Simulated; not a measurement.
Method: DFT PBE, scalar-relativistic, plane waves, PAW. All cells share a 420 eV cutoff and Γ-centred k meshes spaced at most about 0.3 Å⁻¹ (about 0.25 or finer for metals, 2π included). Collinear spin in cells that started with moments and kept them past the coarse steps, no spin elsewhere.

Temperature and zero-point effects are left out. All come from trial cells, and lower structures may exist.

Problem. Which of these relaxed structures of Ga3IrRu is the lowest in energy?
A.

```
Ga Ru Ir
1.0
     4.72548    0.00000    0.00000
     0.00000    4.72548    0.00000
     0.00000    0.00000    4.72548
Ga Ru Ir
3 1 1
Direct
  0.50000 0.50000 0.00000
  0.00000 0.50000 0.50000
  0.50000 0.00000 0.50000
  0.00000 0.00000 0.00000
  0.50000 0.50000 0.50000
```

B.

```
Ga Ru Ir
1.0
     4.63001    0.00000    0.00000
     0.00000    4.63001    0.00000
     0.00000    0.00000    4.63001
Ga Ru Ir
3 1 1
Direct
  0.50000 0.00000 0.50000
  0.00000 0.50000 0.50000
  0.50000 0.50000 0.00000
  0.50000 0.50000 0.50000
  0.00000 0.00000 0.00000
```

C.

```
Ga Ru Ir
1.0
     5.15233    0.00000    0.00000
    -2.57616    4.46205    0.00000
     0.00000    0.00000    4.81067
Ga Ru Ir
3 1 1
Direct
  0.50000 0.00000 0.00000
  0.00000 0.50000 0.00000
  0.50000 0.50000 0.00000
  0.00000 0.00000 0.50000
  0.00000 0.00000 0.00000
```

Solution. A. It has the antiperovskite type, space group Pm-3m (No. 221); the next, B, with the antiperovskite type, space group Pm-3m (No. 221), lies 125 meV/atom higher. Largest moments: A 2.2 μB, B 0.2 μB, C 0.3 μB. Counting all near atoms (those within 1.25 times the shortest distance at each site; a plus sign parts nearer from farther groups), the lowest has Ga 2, Ru 12+8, Ir 6 and the next has Ga 2, Ru 6, Ir 12+8. Even the lowest lies +0.60 eV/atom against the elements.

These runs have no spin–orbit coupling, which can matter for Ir. Another magnetic order may lie lower. Cells relaxed within their symmetry can be saddle points. Some structure types and database cells were kept out of the candidates from the start, so a known form may be missing.

Run times: 3 of the runs behind this (PBE cell relaxation; inputs of 5 atoms) needed 2 to 7.4 min of wall time each, on one thread of Arm Neoverse V1. Launch command: `dft run input.yaml --threads 1 --pin off --max-ram 2560MiB --backend cpu --events-out ev --progress --plain --runs-dir out`. The hosts were shared, and the program was a development build.
